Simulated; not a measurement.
## ThAs (CrB-type structure)

Computed with an electronic-structure code (plane waves, PAW, 420 eV cutoff): PBE, scalar-relativistic, no spin polarisation, 10×10×8 k-mesh, Gaussian smearing of 0.05 eV; PAW files: the program's generated set soft_2.

```
CELL_PARAMETERS angstrom
1.96876 -5.77832 0.00000
1.96876 5.77832 0.00000
0.00000 0.00000 4.57199
ATOMIC_POSITIONS crystal
Th 0.87207 0.12793 0.25000
Th 0.12793 0.87207 0.75000
As 0.61085 0.38915 0.25000
As 0.38915 0.61085 0.75000
```

This is a trial structure; measured cells of the compound in the Crystallography Open Database are in space group Fm-3m (rock salt).

The geometry was relaxed with PBE and stays fixed; the gap of the first row includes a band path, the others are on their meshes. A negative pressure means that the level wants a smaller cell.

```csv
level,k-mesh,gap (eV),P (GPa),f electrons (Löwdin),rough cost (core-min)
PBE,10×10×8,metal,-0.1,0.57,–
r²SCAN,"10×10×8, 500 eV",metal,0.0,0.55,1.2
PBE with spin–orbit coupling,10×10×8,metal,-0.2,0.55,4
LDA,10×10×8,metal,-5.3,0.58,0.6
```

(1) And under PBEsol (10×10×8): gap, pressure?

Answer:

(1) Gap zero (metallic), pressure -3.6 GPa; cost of the order of 30 core-seconds.

**Why the levels differ.**

The pressures rise from LDA over PBEsol to PBE. The gradient terms favour an uneven density and so weaken the binding; PBEsol's are smaller than PBE's, and LDA has none.

Pressures are a third of the stress tensor's trace; costs are rough, on shared cores.
